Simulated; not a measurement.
An input:

```yaml
crystal:
  lattice:
    - [0.0, 2.0110960468, 2.0110960468]
    - [2.0110960468, 0.0, 2.0110960468]
    - [2.0110960468, 2.0110960468, 0.0]
  atoms:
    - { symbol: Mo, position: [0.0, 0.0, 0.0] }
hamiltonian:
  xc: rpbe
  pseudopotentials:
    kind: paw
    paw:
      Mo: "pseudopotentials/Mo.paw"
basis:
  ecutwfc: 420
  fft_grid_basis: typed
kpoints:
  mp_grid: { grid: [22, 22, 22], shift: [0, 0, 0] }
magnetization:
  spin_polarized: false
scf:
  occupations: { method: fermi_dirac, width: 0.1 }
```

and its output:

```
Engine: dft, x86_64-unknown-linux-gnu
Pseudopotentials: kind: paw
Pseudopotential: Mo, paw, valence charge 14, recommended cutoff 420 eV (normal) 
Functional definition: RPBE
  parameter kappa = 0.804
  parameter beta = 0.06672455060314922
  exchange = rpbe_x(kappa = kappa, mu = beta*pi^2/3)
  correlation = pbe_c(beta = beta)
Crystal: 1 atoms, lattice volume = 16.268 Å³
Basis set: ecut = 420 eV, 331 PW (Γ)
Bands: 11, of which v1, the nominal top of the filled ones, is band 7 counted from 1 (6 counted from 0)
Symmetry: 48 space group operations
Space group: Fm-3m (ITA 225), of the structure as read, at distance tolerance 2.5e-5 Å
k-points: 328 of 10648
Non-local potential: Mo, projectors of the file, l = 0: 3, l = 1: 2, l = 2: 2, l = 3: 1
PAW form: soft (Blöchl's): semilocal exchange-correlation on the pseudo side does not see the compensation charge
PAW frozen core: Mo, regenerated for the run's functional, and the local potential with it (the file was generated under x = pbe(κ = 0.804, μ = 0.2195149727645171), c = pbe(β = 0.06672455060314922))
PAW one-centre angular grid: Mo, 590 points (default); XC on 64 Gauss nodes
Initial density: superposition of atomic densities (neutral atoms: chi_scale 0, normalization atom), corrected by the library's trained network
Initial wavefunctions: pseudopotential atomic-orbital guess
Functional: x = rpbe, c = pbe(β = 0.06672455060314922)
SCF iter   1: F=—  HF=-4962.630404 eV  |F-HF|=—  |Δ(HF+E_count)|=         —  Δρ=4.97e-3  dr2=3.61e-3  ethr=1.77e-3  ⟨swp⟩=5.0  Hψ=21087  notcnv=0
SCF iter   2: F=—  HF=-4962.629260 eV  |F-HF|=—  |Δ(HF+E_count)|=   1.14e-3  Δρ=1.49e-3  dr2=1.07e-4  ethr=2.58e-5  ⟨swp⟩=2.3  Hψ=7442  notcnv=0
SCF iter   3: F=—  HF=-4962.629280 eV  |F-HF|=—  |Δ(HF+E_count)|=   2.01e-5  Δρ=6.23e-4  dr2=1.89e-5  ethr=7.66e-7  ⟨swp⟩=1.0  Hψ=3615  notcnv=0
SCF iter   4: F=—  HF=-4962.629287 eV  |F-HF|=—  |Δ(HF+E_count)|=   7.59e-6  Δρ=2.98e-5  dr2=4.44e-8  ethr=1.35e-7  ⟨swp⟩=2.0  Hψ=5395  notcnv=0
iter 5 did not close the SCF: its close was put off for the readings that it lacked (scf_convergence_deferred on its scf_iter line)
SCF iter   5: F=-4962.629287 eV  HF=-4962.629287 eV  |F-HF|=4.24e-10  |Δ(HF+E_count)|=   6.32e-8  Δρ=3.33e-6  dr2=1.07e-9  ethr=3.17e-10  ⟨swp⟩=2.3  Hψ=5158  notcnv=0
SCF iter   6: F=-4962.629287 eV  HF=-4962.629287 eV  |F-HF|=0.00e0  |Δ(HF+E_count)|=  2.73e-12  Δρ=2.20e-7  dr2=2.24e-12  ethr=7.64e-12  ⟨swp⟩=1.0  Hψ=10560  notcnv=0
SCF 1 converged in 6 iterations: F = -4962.629287 eV  dr2 = 2.24e-12
SCF converged after 6 iterations
Free energy (F): -4962.629287 eV
Harris-Foulkes:  -4962.629287 eV  (|F-HF|=0.00e0)
Internal energy: -4962.585563 eV  (E = F + TS)
E sigma→0 (E₀):  -4962.607425 eV
Entropy (-TS):   -0.043724 eV (-43.724 meV/atom)
Fermi energy:    19.823800 eV
--- Per-component energies (eV) ---
  E_band       = -64.949822
  E_kinetic    = 440.227321
  E_local      = -814.234102  (includes V_loc(G=0)·N_el)
  E_nonlocal   = 142.193280
  E_hartree    = 269.236394
  E_xc         = -183.258584
  E_vxc        = -228.402136  (∫ρ·V_xc dr)
  E_paw        = -3208.083726  (= ΣΔE_a)
  E_vpaw       = -143.206985  (= ΣTr[D̂ρ^β])
  E_aug_tail   = 0.000041  (compensation charges beyond the density's cutoff)
  E_ewald      = -1608.575104
  E_core_change = -0.091083  (= ΣΔE_core)
  E_smearing   = -0.043724  (= −TS)
  E_closure    = 0.000000  (closes the sum)
  Σ components = -4962.629287   (vs F -4962.629287, Δ=0.00e0)
```

Run time: the run behind this took 1.8 s (wall time) on 2 threads (processor not recorded). The program was a development build.
